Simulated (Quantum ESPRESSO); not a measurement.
The system is ReS2.

```
Re S
1.0
     0.00000    2.97198    2.97198
     2.97198    0.00000    2.97198
     2.97198    2.97198    0.00000
Re S
1 2
Direct
  0.00000 0.00000 0.00000
  0.25000 0.25000 0.25000
  0.75000 0.75000 0.75000
```

Measurements of this composition are mostly on another form, of space group No. 2.

Base run:

| Property | Result |
| --- | --- |
| Program | Quantum ESPRESSO 7.5 |
| Functional | PBEsol |
| Potentials or basis | SPMS 1.0 PBE |
| Cutoff | 884 eV |
| Density cutoff | 3537 eV |
| k mesh | 6 × 6 × 6 |
| Occupations | gaussian, width 0.05 eV |
| Spin | collinear spin, ferromagnetic start |
| Starting moments | [3.0, 0.0, 0.0] μB |
| Hubbard terms | Re d U = 5 eV |

Its results: band gap on the k mesh none (metal or under the smearing width); pressure 6.5 GPa; net moment 2.94 μB per cell; site moments Re +2.43; S -0.14 μB.

Task: After a change of settings the same cell gave: band gap on the k mesh none (metal or under the smearing width); pressure 12.5 GPa; net moment 2.97 μB per cell; site moments Re +2.49; S -0.15 μB. Which change was it?
A. functional from PBEsol to revPBE
B. functional from PBEsol to PW91
C. functional from PBEsol to RPBE

Result: B.

PW91 binds less tightly than PBEsol, so the same cell stands under more pressure.

Caveats: the potentials were made for another functional, which shifts forces and pressure.

Runs at the PBE level aren't shown here.

Wall time of the runs with 3 atoms in the input: RPBE+U single point, 32 s; revPBE+U single point, 36 s; PBEsol+U single point, 37 s; PW91+U single point, 40 s. They ran on 2 MPI ranks of Intel Xeon Platinum 8259CL (Skylake/Cascade Lake). Launch command: `OMP_NUM_THREADS=1 mpirun -n 2 pw.x -nk 2 -in pw.in > pw.out`. The times give a sense of scale, and aren't a controlled comparison. The hosts were shared with other jobs, which can slow a run.
